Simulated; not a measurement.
Calculated 75As NMR of the central transition for GaAsO₄

Cell: a measured structure from the Crystallography Open Database (COD) whose atoms were relaxed with PBE, the cell held.

Space group P3_121 (No. 152); a = 4.9860, c = 11.3750 Å, γ = 120.00°.

```csv
site,Wyckoff,site symmetry,x,y,z
Ga,3a,.2.,0.4463,0.0000,0.3333
As,3b,.2.,0.4446,0.0000,0.8333
O7,6c,1,0.3918,0.3236,0.3804
O13,6c,1,0.3900,0.3006,0.8693
```

One atom of each set is listed.

Computed with an electronic-structure code: DFT, r2SCAN, plane waves and PAW, scalar-relativistic, 500 eV cutoff, Γ-centred 5×5×2 k-points, Fermi–Dirac smearing 0.02 eV.

75As has I = 3/2 and Q = 311.0 mb (Pyykkö 2018); at 7.05 T its Larmor frequency is ν₀ = 51.6 MHz. Only the quadrupole interaction is simulated: positions count from each site's isotropic chemical shift, and shift anisotropy, dipolar and J coupling are left out.

Simulated pattern of one As site (static powder, Gaussian broadening 6 kHz):

offset (kHz), height and a bar:
```
    -94.1          0 
    -89.3          8 ##
    -84.5         47 ##############
    -79.7         75 ######################
    -74.9         96 #############################
    -70.0        100 ##############################
    -65.2         75 #######################
    -60.4         62 ###################
    -55.6         56 #################
    -50.8         51 ###############
    -45.9         48 ##############
    -41.1         46 ##############
    -36.3         44 #############
    -31.5         42 #############
    -26.7         41 ############
    -21.8         41 ############
    -17.0         40 ############
    -12.2         40 ############
     -7.4         40 ############
     -2.6         39 ############
      2.3         33 ##########
      7.1         32 ##########
     11.9         34 ##########
     16.7         36 ###########
     21.5         39 ############
     26.3         43 #############
     31.2         51 ###############
     36.0         67 ####################
     40.8         93 ############################
     45.6         62 ##################
     50.4          9 ###
     55.3          0
```

(1) Which |C_Q| and η does the pattern imply?

Results:

(1) The pattern spans 133 kHz before broadening and its centre of gravity is at -23.7 kHz, which fixes P_Q; the places of the horns and steps fix η. That gives P_Q = 7.00 MHz, |C_Q| = 6.99 MHz and η = 0.09. The sign of C_Q can't be read from the pattern.

The largest force is 0.6 eV/Å, so the atoms aren't at the calculated equilibrium and relaxing them would move these values.

The run took 58 s of wall time (58 s of CPU time) and 1.1 GiB at its peak, on 1 thread of Arm Neoverse V2 (aarch64; 8 cores open to the job, memory cap 2.5 GiB, no GPU), a shared host with a load of 0.7 a core.
